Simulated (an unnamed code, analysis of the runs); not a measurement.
# Conductance against length: (GeH2)2 chain bound directly to the metal, between Au (111) faces with adatoms, and longer members, part 2 of 6

Wanted: G and thermopower along the series, and a fit against length.

unnamed code; DFT PBE, plane waves, PAW; relaxation of a junction, electrodes held but for their tips (the session's first sound run).

So far. Step 2 (Relaxing the junction, 80 atoms, units 2): The largest force component on a free atom ends at 0.043 eV/Å, under the limit of 0.05. The apex atoms end 6.15 Å apart, and their nearest bridge atoms lie at 2.46 Å (Au–Ge) and 2.46 Å (Au–Ge).

**3. Transmission, 80 atoms, units 2**

This step: DFT PBE, plane waves, PAW; transmission of a junction between electrodes (unnamed code).

The cell is now read as a scatterer between two semi-infinite leads, named by two sites one period apart. The scattering states in its self-consistent potential are matched to the leads' states at each energy. A mesh across the current samples the surface zone of the faces.

Input file input.yaml:

```yaml
crystal:
  lattice:
    - [8.8246926292, 0.0, 0.0]
    - [4.4123463146, 7.6424079975, 0.0]
    - [0.0, 0.0, 27.4446112099]
  atoms:
    - { symbol: Au, position: [0.722222222, 0.722222222, 2.1e-09] }
    - { symbol: Au, position: [0.722222222, 0.055555556, 2.1e-09] }
    - { symbol: Au, position: [0.722222222, 0.388888889, 2.1e-09] }
    - { symbol: Au, position: [0.055555556, 0.722222222, 2.1e-09] }
    - { symbol: Au, position: [0.055555556, 0.055555556, 2.1e-09] }
    - { symbol: Au, position: [0.055555556, 0.388888889, 2.1e-09] }
    - { symbol: Au, position: [0.388888889, 0.722222222, 2.1e-09] }
    - { symbol: Au, position: [0.388888889, 0.055555556, 2.1e-09] }
    - { symbol: Au, position: [0.388888889, 0.388888889, 2.1e-09] }
    - { symbol: Au, position: [0.833333333, 0.833333333, 0.0875136166] }
    - { symbol: Au, position: [0.833333333, 0.166666667, 0.0875136166] }
    - { symbol: Au, position: [0.833333333, 0.5, 0.0875136166] }
    - { symbol: Au, position: [0.166666667, 0.833333333, 0.0875136166] }
    - { symbol: Au, position: [0.166666667, 0.166666667, 0.0875136166] }
    - { symbol: Au, position: [0.166666667, 0.5, 0.0875136166] }
    - { symbol: Au, position: [0.5, 0.833333333, 0.0875136166] }
    - { symbol: Au, position: [0.5, 0.166666667, 0.0875136166] }
    - { symbol: Au, position: [0.5, 0.5, 0.0875136166] }
    - { symbol: Au, position: [0.944444444, 0.944444444, 0.1750272311] }
    - { symbol: Au, position: [0.944444444, 0.277777778, 0.1750272311] }
    - { symbol: Au, position: [0.944444444, 0.611111111, 0.1750272311] }
    - { symbol: Au, position: [0.277777778, 0.944444444, 0.1750272311] }
    - { symbol: Au, position: [0.277777778, 0.277777778, 0.1750272311] }
    - { symbol: Au, position: [0.277777778, 0.611111111, 0.1750272311] }
    - { symbol: Au, position: [0.611111111, 0.944444444, 0.1750272311] }
    - { symbol: Au, position: [0.611111111, 0.277777778, 0.1750272311] }
    - { symbol: Au, position: [0.611111111, 0.611111111, 0.1750272311] }
    - { symbol: Au, position: [0.055555556, 0.055555556, 0.2625408451] }
    - { symbol: Au, position: [0.055555556, 0.388888889, 0.2625408451] }
    - { symbol: Au, position: [0.055555556, 0.722222222, 0.2625408451] }
    - { symbol: Au, position: [0.388888889, 0.055555556, 0.2625408451] }
    - { symbol: Au, position: [0.388888889, 0.388888889, 0.2625408451] }
    - { symbol: Au, position: [0.388888889, 0.722222222, 0.2625408451] }
    - { symbol: Au, position: [0.722222222, 0.055555556, 0.2625408451] }
    - { symbol: Au, position: [0.722222222, 0.388888889, 0.2625408451] }
    - { symbol: Au, position: [0.722222222, 0.722222222, 0.2625408451] }
    - { symbol: Au, position: [0.4972395894, 0.4988384282, 0.3442229697] }
    - { symbol: Ge, position: [0.3947769737, 0.4999203835, 0.4274963338] }
    - { symbol: Ge, position: [0.6052230263, 0.5000796165, 0.4849900564] }
    - { symbol: H, position: [0.2121183985, 0.6630683071, 0.4351167776] }
    - { symbol: H, position: [0.3752544754, 0.3367922504, 0.4351620278] }
    - { symbol: H, position: [0.6247455246, 0.6632077496, 0.4773243625] }
    - { symbol: H, position: [0.7878816015, 0.3369316929, 0.4773696126] }
    - { symbol: Au, position: [0.5027604106, 0.5011615718, 0.5682634205] }
    - { symbol: Au, position: [0.277777778, 0.277777778, 0.6499455451] }
    - { symbol: Au, position: [0.277777778, 0.611111111, 0.6499455451] }
    - { symbol: Au, position: [0.277777778, 0.944444444, 0.6499455451] }
    - { symbol: Au, position: [0.611111111, 0.277777778, 0.6499455451] }
    - { symbol: Au, position: [0.611111111, 0.611111111, 0.6499455451] }
    - { symbol: Au, position: [0.611111111, 0.944444444, 0.6499455451] }
    - { symbol: Au, position: [0.944444444, 0.277777778, 0.6499455451] }
    - { symbol: Au, position: [0.944444444, 0.611111111, 0.6499455451] }
    - { symbol: Au, position: [0.944444444, 0.944444444, 0.6499455451] }
    - { symbol: Au, position: [0.388888889, 0.388888889, 0.7374591591] }
    - { symbol: Au, position: [0.388888889, 0.722222222, 0.7374591591] }
    - { symbol: Au, position: [0.388888889, 0.055555556, 0.7374591591] }
    - { symbol: Au, position: [0.722222222, 0.388888889, 0.7374591591] }
    - { symbol: Au, position: [0.722222222, 0.722222222, 0.7374591591] }
    - { symbol: Au, position: [0.722222222, 0.055555556, 0.7374591591] }
    - { symbol: Au, position: [0.055555556, 0.388888889, 0.7374591591] }
    - { symbol: Au, position: [0.055555556, 0.722222222, 0.7374591591] }
    - { symbol: Au, position: [0.055555556, 0.055555556, 0.7374591591] }
    - { symbol: Au, position: [0.5, 0.5, 0.8249727736] }
    - { symbol: Au, position: [0.5, 0.833333333, 0.8249727736] }
    - { symbol: Au, position: [0.5, 0.166666667, 0.8249727736] }
    - { symbol: Au, position: [0.833333333, 0.5, 0.8249727736] }
    - { symbol: Au, position: [0.833333333, 0.833333333, 0.8249727736] }
    - { symbol: Au, position: [0.833333333, 0.166666667, 0.8249727736] }
    - { symbol: Au, position: [0.166666667, 0.5, 0.8249727736] }
    - { symbol: Au, position: [0.166666667, 0.833333333, 0.8249727736] }
    - { symbol: Au, position: [0.166666667, 0.166666667, 0.8249727736] }
    - { symbol: Au, position: [0.611111111, 0.611111111, 0.9124863881] }
    - { symbol: Au, position: [0.611111111, 0.944444444, 0.9124863881] }
    - { symbol: Au, position: [0.611111111, 0.277777778, 0.9124863881] }
    - { symbol: Au, position: [0.944444444, 0.611111111, 0.9124863881] }
    - { symbol: Au, position: [0.944444444, 0.944444444, 0.9124863881] }
    - { symbol: Au, position: [0.944444444, 0.277777778, 0.9124863881] }
    - { symbol: Au, position: [0.277777778, 0.611111111, 0.9124863881] }
    - { symbol: Au, position: [0.277777778, 0.944444444, 0.9124863881] }
    - { symbol: Au, position: [0.277777778, 0.277777778, 0.9124863881] }
kpoints:
  mp_grid: { grid: [4, 4, 1] }
scf:
  occupations: { method: fermi_dirac, width: 0.1 }
hamiltonian:
  xc: pbe
output:
  transmission: { leads: [[71, 0]], e_range: [-0.7, 0.7], de: 0.035, kmesh: [4, 4] }
  dos: { projected: true, e_range: [-5, 4] }
  write_potential: true
  write_density: true
  volumetric_format: npy
```

Started as:

```sh
$ dft run input.yaml --threads 16 --pin off --max-ram 61440MiB --backend cuda --events-out ev --progress --plain --runs-dir out --max-vram 78GiB
```

Numbers of over 12 decimals in the logs are rounded to 6 here.

The program printed:

```text
[...]
Crystal: 80 atoms, lattice volume = 1850.917 Å³
Basis set: ecut = 420 eV, 36121 PW (Γ)
Bands: 863, of which v1, the nominal top of the filled ones, is band 719 counted from 1 (718 counted from 0)
Symmetry: 2 space group operations
[...]
k-points: 10 of 16
[...]
SCF iter   1: F=—  HF=-981697.137852 eV  |F-HF|=—  |Δ(HF+E_count)|=         —  Δρ=3.70e-3  dr2=1.31e1  ethr=1.77e-3  ⟨swp⟩=5.0  Hψ=29901  notcnv=0  defer=1028
[...]
SCF iter   8: F=-981696.864103 eV  HF=-981696.864103 eV  |F-HF|=3.24e-8  |Δ(HF+E_count)|=   5.10e-8  Δρ=1.95e-6  dr2=9.40e-8  ethr=6.95e-12  ⟨swp⟩=14.5  Hψ=42863  notcnv=0
SCF 1 converged in 8 iterations: F = -981696.864103 eV  dr2 = 9.40e-8
[...]
transmission: 44 of 430 steps passed
transmission: 89 of 430 steps passed
[...]
transmission: 430 of 430 steps passed
[...]
SCF converged after 8 iterations
[...]
--- Transmission ---
  basis      : 595 plane waves across, 43 finite elements along
  points     : 10, standing for a mesh of 4 x 4
  on the GPU : 10 of these points
  filling    : by the input's occupations and mesh, since the crystals that have channels conduct as metals do. If one of these is a semiconductor, that mesh has misplaced its level
  energies   : 41 from -0.700000 to 0.700000 eV about the Fermi level, 0.035000 eV apart; the leads are filled to 0.000000 eV, and channels, transmission and decay are at 0.000000 eV
  crystal 0  : Au9, at the sites [71, 0], period 2.4018 Å, over 19.21 Å; its Hamiltonian steps by up to 20.2 meV
    offset         : up to 0.0000 Å between an atom of the period and one for which it stands
    filled         : 1.6 meV over the level at which it is neutral
    channels       : 7.687500e0 a spin
    conductance    : 8.8244e14 S/m² at 300 K; may be off by some 0.0 % by where its bands' edges are placed, 11.5 % from the k-mesh, 0.0 % from the distance to neutral
  junction   : crystal 0 to crystal 0, -0.50 to 24.54 Å
    transmission   : 5.898855e-1 a spin
    conductance    : 6.7790e13 S/m² at 300 K (5.9673e13 on every other point, 6.7225e13 on every other energy)
    error estimate : 0.8 % from the energy spacing and 1.5 % from band edges of the leads and from resonances (wavevectors taken as independent; lower de), 26.6 % from the k-mesh, 5.0 % from the steps of its leads' Hamiltonians or their offsets (lay more layers), 0.1 % from the distance to neutral
    resistance     : 1.3619e-2 Ω µm² beyond half of each lead's own
```

It took 3.4 min on 1 × NVIDIA GB200 with 16 threads of Arm Neoverse V2, shared host; peak memory 17 GiB.

Numbers from this step:

* energy at zero smearing: -981696.3803 eV
* transmission at the energy nearest the Fermi level, one spin: 0.5899
* step of the lead's Hamiltonian: 20.2 meV
* conductance of the junction: 0.5901 G₀
* conductance of the bulk lead, a 3×3 cell, mean over the mesh: 7.681 G₀
* channels of the bulk lead, one spin, mean over the mesh: 7.688

Table of transmission, one spin by energy, zero at the Fermi level:

| energy (eV) | transmission, one spin |
| --- | --- |
| -0.700 | 0.924 |
| -0.665 | 0.902 |
| -0.630 | 0.884 |
| -0.595 | 0.866 |
| -0.560 | 0.847 |
| -0.525 | 0.827 |
| -0.490 | 0.806 |
| -0.420 | 0.767 |
| -0.385 | 0.749 |
| -0.350 | 0.730 |
| -0.315 | 0.714 |
| -0.280 | 0.700 |
| -0.245 | 0.689 |
| -0.210 | 0.685 |
| -0.175 | 0.715 |
| -0.140 | 0.649 |
| -0.105 | 0.63 |
| -0.070 | 0.616 |
| -0.035 | 0.603 |
| 0.000 | 0.590 |
| 0.035 | 0.577 |
| 0.070 | 0.562 |
| 0.105 | 0.549 |
| 0.140 | 0.533 |
| 0.175 | 0.515 |
| 0.210 | 0.460 |
| 0.245 | 0.472 |
| 0.280 | 0.492 |
| 0.315 | 0.526 |
| 0.350 | 0.650 |
| 0.385 | 0.645 |
| 0.420 | 0.409 |
| 0.490 | 0.356 |
| 0.525 | 0.373 |
| 0.560 | 0.454 |
| 0.595 | 0.628 |
| 0.630 | 0.640 |
| 0.665 | 0.520 |
| 0.700 | 0.444 |

Table of open channels of the lead, one spin by energy, zero at the Fermi level:

| energy (eV) | open channels of the lead, one spin |
| --- | --- |
| -0.700 | 5.69 |
| -0.665 | 5.81 |
| -0.595 | 5.81 |
| -0.560 | 5.81 |
| -0.490 | 5.81 |
| -0.455 | 5.81 |
| -0.420 | 6.56 |
| -0.350 | 6.56 |
| -0.315 | 7.31 |
| -0.280 | 7.69 |
| -0.210 | 7.69 |
| -0.175 | 7.69 |
| -0.105 | 7.69 |
| -0.070 | 7.69 |
| -0.035 | 7.69 |
| 0.000 | 7.69 |
| 0.035 | 7.69 |
| 0.070 | 7.69 |
| 0.105 | 7.69 |
| 0.175 | 7.69 |
| 0.210 | 7.31 |
| 0.280 | 7.31 |
| 0.315 | 7.31 |
| 0.350 | 7.31 |
| 0.420 | 7.31 |
| 0.455 | 7.31 |
| 0.490 | 7.31 |
| 0.560 | 7.31 |
| 0.595 | 7.31 |
| 0.665 | 7.31 |
| 0.700 | 7.31 |

The planar mean of the electrostatic potential energy, less the Fermi level oscillates, so the rows of the table below give means over windows of 2.5 Å about each position, cut where the curve ends. Its maxima inside the range that stand out by 2 % of the span (Å: eV): 1.3: 0.780, 3.6: 0.920, 6.1: 0.601, 8.7: 3.29, 10.6: 4.66, 12.4: 3.41, 14.4: 4.66, 16.3: 3.28, 19.0: 0.966, 21.4: 0.937, 23.9: 0.908, 26.3: 0.855. Its minima: 2.3: -15.9, 4.9: -16.2, 7.1: -16.0, 9.3: 2.81, 11.9: 2.50, 13.2: 2.49, 15.7: 2.81, 17.7: -15.7, 20.3: -16.2, 22.6: -16.1, 25.0: -16.2.

Table of planar mean of the electrostatic potential energy, less the Fermi level by z; means over each step:

| z (Å) | planar mean of the electrostatic potential energy, less the Fermi level (eV) |
| --- | --- |
| 1.25 | -8.14 |
| 3.75 | -8.11 |
| 6.25 | -8.03 |
| 8.75 | 0.216 |
| 11.25 | 3.64 |
| 13.75 | 3.64 |
| 16.25 | 0.472 |
| 18.75 | -7.97 |
| 21.25 | -8.09 |
| 23.75 | -8.14 |
| 26.25 | -7.50 |

By hand: the program gives 6.7790 × 10^13 S/m² over the cell's cross-section of 67.44 Å² = 6.744 × 10^-19 m², so one cell conducts 4.572 × 10^-5 S. Divided by G0 = 2e²/h = 7.748 × 10^-5 S this is 0.590 G0, a resistance of 21.9 kΩ.

The conductance is 0.590 G₀. The value hangs on where a semilocal functional puts the molecule's levels, which is known only roughly. The lead's Hamiltonian steps by 20.2 meV, which the program lets pass, though it counts in the error estimate. The largest term of the program's error estimate is 27 %, from the k-mesh.

**4. Landauer integrals, 80 atoms**

This step: Landauer integrals over the computed T(E), interpolated linearly between its energies (analysis of the runs above).

Conductance and thermopower are moments of T(E) over the thermal window; sliding the window along E stands for a gate that leaves T(E) rigid.

Numbers from this step:

| Item | Value |
| --- | --- |
| conductance at 300 K, interpolated from T(E) | 0.5899 G₀ |
| thermopower at 300 K | 4.919 μV/K |
| Lorenz number over L0 | 0.9996 |

T(E) held rigid; rough near sharp steps of T(E). The conductance at 300 K by shift of the leads' level:

| shift of the leads' level (eV) | conductance at 300 K (G₀) |
| --- | --- |
| -0.350 | 0.732 |
| -0.300 | 0.711 |
| -0.250 | 0.696 |
| -0.200 | 0.688 |
| -0.150 | 0.666 |
| -0.100 | 0.634 |
| -0.050 | 0.610 |
| 0.000 | 0.590 |
| 0.050 | 0.570 |
| 0.100 | 0.549 |
| 0.150 | 0.523 |
| 0.200 | 0.494 |
| 0.250 | 0.492 |
| 0.300 | 0.529 |
| 0.350 | 0.571 |

T(E) held rigid; rough near sharp steps of T(E). Thermopower at 300 K against shift of the leads' level:

| shift of the leads' level (eV) | thermopower at 300 K (μV/K) |
| --- | --- |
| -0.350 | 4.66 |
| -0.300 | 3.77 |
| -0.250 | 2.41 |
| -0.200 | 2.77 |
| -0.150 | 6.41 |
| -0.100 | 6.43 |
| -0.050 | 5.21 |
| 0.000 | 4.92 |
| 0.050 | 5.26 |
| 0.100 | 6.18 |
| 0.150 | 7.65 |
| 0.200 | 5.07 |
| 0.250 | -5.08 |
| 0.300 | -11.3 |
| 0.350 | 0.403 |

The two levels move by half the bias each and T(E) is held rigid. Current from the zero-bias T(E) against bias:

| bias (V) | current from the zero-bias T(E) (μA) |
| --- | --- |
| 0.000 | 0 |
| 0.100 | 4.57 |
| 0.200 | 9.15 |
| 0.300 | 13.7 |
| 0.400 | 18.3 |
| 0.500 | 22.9 |
| 0.600 | 27.6 |
| 0.700 | 32.5 |
| 0.800 | 37.6 |

By hand, Mott's formula: S = −(π²k²T/3e) d ln T/dE, and π²k²T/3e = 7.33 μV/K × eV at 300 K. The computed T is 0.616 at -0.070 eV and 0.562 at +0.070 eV, so d ln T/dE ≈ -0.648 per eV and S ≈ 4.75 μV/K, against 4.92 from the integrals.

The thermopower is 4.92 μV/K. The Lorenz ratio is 1.00, where the Wiedemann-Franz law gives 1. These values rest on a semilocal level alignment and on the mesh across the current. Moving the level by up to 0.1 eV either way gives 4.9 to 6.4 μV/K.

[end of part 2 of 6]

[Logs are printed without paths, hosts, clocks, repeated set-up lines and the standing remarks that a program may print on its own settings, such as how far it seeks lower states.]

[Hosts, paths, dates, database ids (printed as entryN), source tags and the programs' standing remarks are cut or masked in the printed files.]
